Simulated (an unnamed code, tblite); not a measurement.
# BiAs with GFN1-xTB from a Python script

These are simulated results from tblite 0.8.0, not measurements. The cell was built from a prototype and was relaxed with r2SCAN in plane waves (unnamed code). It may be hypothetical. It is a single sheet, repeated along a and b, with vacuum along c. All runs are without spin polarisation.

The sheet's in-plane cell has a = 4.733 Å, b = 4.141 Å (γ = 90.0°), and its outermost atoms lie 2.95 Å apart along the normal. As has 1 As at 2.43 Å and 2 Bi at 2.79 Å; Bi has 2 As at 2.79 Å and 1 Bi at 3.03 Å.

tblite solves periodic systems at the zone centre alone, so the script builds a cluster of 2×2×1 conventional cells (16 atoms), which folds in a coarse mesh of k points.

Input script:

```python
import json
from ase import Atoms
from ase.build import make_supercell
from ase.units import Bohr, GPa, Hartree
from tblite.interface import Calculator

atoms = Atoms(['As', 'Bi', 'Bi', 'As'],
              cell=[[4.73252741, 0.0, 0.0], [0.0, 4.14060642, 0.0], [0.0, 0.0, 28.78803473]],
              scaled_positions=[[0.032687531, 0.0, 0.371772751], [0.424254744, 0.5, 0.38117829], [0.575745256, 0.5, 0.278818135], [0.967312469, 0.0, 0.288223674]],
              pbc=True)
cluster = make_supercell(atoms, [[2, 0, 0], [0, 2, 0], [0, 0, 1]])
calc = Calculator('GFN1-xTB', cluster.numbers, cluster.positions / Bohr, lattice=cluster.cell[:] / Bohr, periodic=cluster.pbc)
calc.set('temperature', 0.02 / Hartree)
calc.set('max-iter', 150)
res = calc.singlepoint()
levels = res.get('orbital-energies') * Hartree
nv = round(res.get('orbital-occupations').sum() / 2)
cells = len(cluster) // len(atoms)
out = {'energy_per_cell': res.get('energy') * Hartree / cells, 'homo': levels[nv - 1], 'lumo': levels[nv],
       'stress': (-res.get('virial') * Hartree / cluster.get_volume() / GPa).tolist(), 'charges': res.get('charges')[:len(atoms)].tolist(), 'electrons': 2 * nv / cells}
json.dump(out, open('results.json', 'w'))
for key, value in out.items():
    print(key, value)
```

Command: `python run.py`.

The log:

```
------------------------------------------------------------
  cycle        total energy    energy error   density error
------------------------------------------------------------
      1     -36.06749450800  -3.6000523E+01   4.3898855E-01
      2     -33.83169828574   2.2357962E+00   6.7680862E-01
      3     -36.88312357401  -3.0514253E+00   1.0020947E-01
      4     -36.91490401163  -3.1780438E-02   2.4041950E-02
      5     -36.91688306642  -1.9790548E-03   3.2496050E-03
      6     -36.91691508000  -3.2013579E-05   2.7402809E-04
      7     -36.91691456596   5.1404743E-07   2.1236798E-04
      8     -36.91691533151  -7.6555880E-07   6.6404248E-06
------------------------------------------------------------

energy_per_cell -251.1401084786815
homo -6.029993376815306
lumo -4.83231543682664
stress [[0.02116302412667073, 1.0374019148720536e-15, -0.12067619821952735], [1.0453547230592918e-15, -0.03321253196322557, 2.6851380531027163e-17], [-0.12067619821952731, 4.942048152120345e-17, -1.496377968812131]]
charges [-0.10875922829224999, 0.1087574791597743, 0.1087663274482864, -0.10877351043479275]
electrons 20.0
```

The cycle table is in hartree for the whole cluster, and the lines after it are in eV (the energy for one cell). The printed stress is in GPa and positive in compression, and the pressure is its mean diagonal, here averaged over the vacuum too.

GFN1-xTB gives a gap of 1.20 eV. On the same cell, plane-wave PBE (unnamed code, 6×6×1 k points and the special points) gives no gap at the points read and r2SCAN a gap of 0.16 eV; on shared hosts these took about 29 and 78 core-seconds on the 4-atom cell. Spin-orbit coupling, left out in all these runs, can cut or reorder the gap by tenths of an eV, up to about 1 eV with Pb or Bi. It shows a gap where PBE has none, though the cluster may miss the k points where PBE's bands overlap. xTB was fitted to molecules, so gaps, charges and pressures of solids can be far off, and the gap also depends on the size of the cluster.

xTB was fitted mostly to molecules, and a small cluster samples few k points, so gaps, pressures and kinks along a curve can be far from a solid's.

Spin-orbit coupling is left out; in compounds of Pb, Bi, Tl or Hg it can lower a gap by up to about 1 eV, split its edges or invert the bands.
